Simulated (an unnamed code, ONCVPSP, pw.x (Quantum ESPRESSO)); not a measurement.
## From atom to crystal: ONCV potential for nickel

ONCVPSP 4.0.1.1 (patched build) input, shortened (lines: element, Z, core and valence counts, functional; n l f; lmax; l rc ep ncon nbas qcut; lloc lpopt rc5 dvloc0; l nproj debl; icmod fcfact rcfact), PBE, scalar-relativistic:

```
  Ni 28.00    5    2        4      upf
    1    0    2.00
    2    0    2.00
    2    1    6.00
    3    0    2.00
    3    1    6.00
    3    2    8.00
    4    0    1.00
    2
    0    1.70    0.00    4    8    3.70
    1    1.85    0.10    3    8    5.30
    2    1.45    0.00    3    8    9.70
    4    2    1.10    2.00
    0    3    2.50
    1    2    1.50
    2    1    0.70
    2    0.60    1.15
```

In the p channel the program set the typed energies aside and used 0.050, 1.550 Ha.

Atomic tests: cutoffs needed: 40 Ha and 48 Ha (the cutoffs (Ha) at which the residual kinetic energy of the hardest occupied pseudo-wave falls to 1 and 0.1 mHa per electron); ghost test: ghosts flagged at negative energy: s at -108.9 eV; GHOST(+) flagged for p at 110.5 eV, s at 357.2 eV; a true bound ghost makes a file unfit for plane-wave use; largest excitation error: -124 meV (all-electron minus pseudo) for 3d7 4s0, out of 4 test configurations.

Crystal test: fcc Ni in pw.x 7.5, no spin, 16³ k-points, Fermi–Dirac smearing 0.01 Ry, cutoffs 115/460 Ry. The lattice is a test structure that the element need not adopt, and mesh and smearing are coarse. Spin polarisation and strong correlation are left out, which matters for this element.

pw.x input:

```
&control
  calculation='scf', prefix='x', pseudo_dir='./', outdir='./tmp', tstress=.true., disk_io='none'
/
&system
  ibrav=0, nat=1, ntyp=1, ecutwfc=115, ecutrho=460, nbnd=12,
  occupations='smearing', smearing='fd', degauss=0.01
/
&electrons
  conv_thr=1e-09, mixing_beta=0.4, electron_maxstep=70
/
ATOMIC_SPECIES
Ni 1.0 Ni.UPF
CELL_PARAMETERS angstrom
  0.00000000 1.76007791 1.76007791
  1.76007791 0.00000000 1.76007791
  1.76007791 1.76007791 0.00000000
ATOMIC_POSITIONS crystal
Ni 0.0000 0.0000 0.0000
K_POINTS automatic
16 16 16 0 0 0
```

```bash
pw.x < Ni.scf.in > Ni.scf.out
```

Q: How does the run end?

A: It converges; the pressure is -3.95 GPa against -0.50 GPa from all-electron LAPW. This is a poor potential for the solid. Note: ghosts flagged at negative energy: s at -108.9 eV; GHOST(+) flagged for p at 110.5 eV, s at 357.2 eV. A true bound ghost makes a file unfit for plane-wave use. The log shows:

```
     scf convergence threshold =      1.0E-09
     Exchange-correlation= PBE
     number of k points=   145  Fermi-Dirac smearing, width (Ry)=  0.0100
     iteration #  1     ecut=   115.00 Ry     beta= 0.40
     total energy              =     -81.64481895 Ry
     estimated scf accuracy    <       3.17476364 Ry
     iteration #  2     ecut=   115.00 Ry     beta= 0.40
     total energy              =     -82.38472652 Ry
     estimated scf accuracy    <       0.75868643 Ry
     iteration #  3     ecut=   115.00 Ry     beta= 0.40
     total energy              =     -82.55963984 Ry
     estimated scf accuracy    <       0.02104943 Ry
     iteration #  4     ecut=   115.00 Ry     beta= 0.40
     total energy              =     -82.56230273 Ry
     estimated scf accuracy    <       0.00206756 Ry
     [... 2 iterations left out ...]
     iteration #  7     ecut=   115.00 Ry     beta= 0.40
     total energy              =     -82.56236166 Ry
     estimated scf accuracy    <       0.00000146 Ry
     iteration #  8     ecut=   115.00 Ry     beta= 0.40
     total energy              =     -82.56236192 Ry
     estimated scf accuracy    <          2.5E-09 Ry
     iteration #  9     ecut=   115.00 Ry     beta= 0.40
     total energy              =     -82.56236192 Ry
     estimated scf accuracy    <          1.4E-09 Ry
     iteration # 10     ecut=   115.00 Ry     beta= 0.40
     the Fermi energy is    13.9807 ev
!    total energy              =     -82.56236192 Ry
     estimated scf accuracy    <          1.0E-10 Ry
     smearing contrib. (-TS)   =      -0.01059835 Ry
     The total energy is F=E-TS. E is the sum of the following terms:
     one-electron contribution =      -4.70039126 Ry
     hartree contribution      =      16.29102388 Ry
     xc contribution           =     -25.21918230 Ry
     ewald contribution        =     -68.92321388 Ry
     convergence has been achieved in  10 iterations
          total   stress  (Ry/bohr**3)                   (kbar)     P=      -39.54
     Message from routine punch:
     Nothing written, as per user request (disk_io='none')
```

One of the runs behind this, made with ONCVPSP, took 4.9 s of wall time on one thread of Intel Xeon Platinum 8259CL. The command was `oncvpsp.x < Ni.dat > Ni.out`. The machine was shared, so the time is rough.
